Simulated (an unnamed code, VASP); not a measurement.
## Ni: VASP beside the unnamed code

```
CELL_PARAMETERS angstrom
0.00000 2.45346 2.45346
2.45346 0.00000 2.45346
2.45346 2.45346 0.00000
ATOMIC_POSITIONS crystal
Ni 0.12500 0.12500 0.12500
Ni 0.87500 0.87500 0.87500
```

The cell was built by a generator and needn't be a form met in nature.

Alike in both runs: task relaxation of cell and atoms; functional PBE; k mesh 11 × 11 × 11; occupations fermi-dirac, width 0.1 eV; no spin polarisation.

|  | VASP | unnamed code |
| --- | --- | --- |
| version | VASP 6.6.1 | unnamed code |
| potentials or method | VASP PAW PBE potentials, release 64 (Ni) | plane waves (420 eV) with PAW, scalar-relativistic |
| plane-wave cutoff (eV) | 600 | 420 |
| valence electrons in the cell | 20 | 36 |

```tsv
	VASP	unnamed code	unnamed code less VASP
relaxed volume (Å³/atom)	16.55	16.55	+0.006
relaxed cell length with the largest relative difference (Å)	3.604	3.604	+0.0004
energy change over the relaxation (meV/atom)	-66	-68	-2.1
```

The two sets of potentials don't hold the same shells in valence.

Caveats: the run has no spin polarisation. Spin polarisation is off, so any magnetic state and its effect on volume and gap are missing.

Run times:

- unnamed code: 27 s of wall time on 1 thread of an Intel Xeon Platinum 8259CL (Skylake/Cascade Lake), started by `dft run input.yaml --threads 1 --pin off --max-ram 3584MiB --backend cpu --events-out ev --progress --plain --runs-dir out`.

Each run was timed once on a shared host, so it is rough. The unnamed code's time covers its whole relaxation, of 8 steps. The unnamed code was a development build. These times show the scale of the cost.
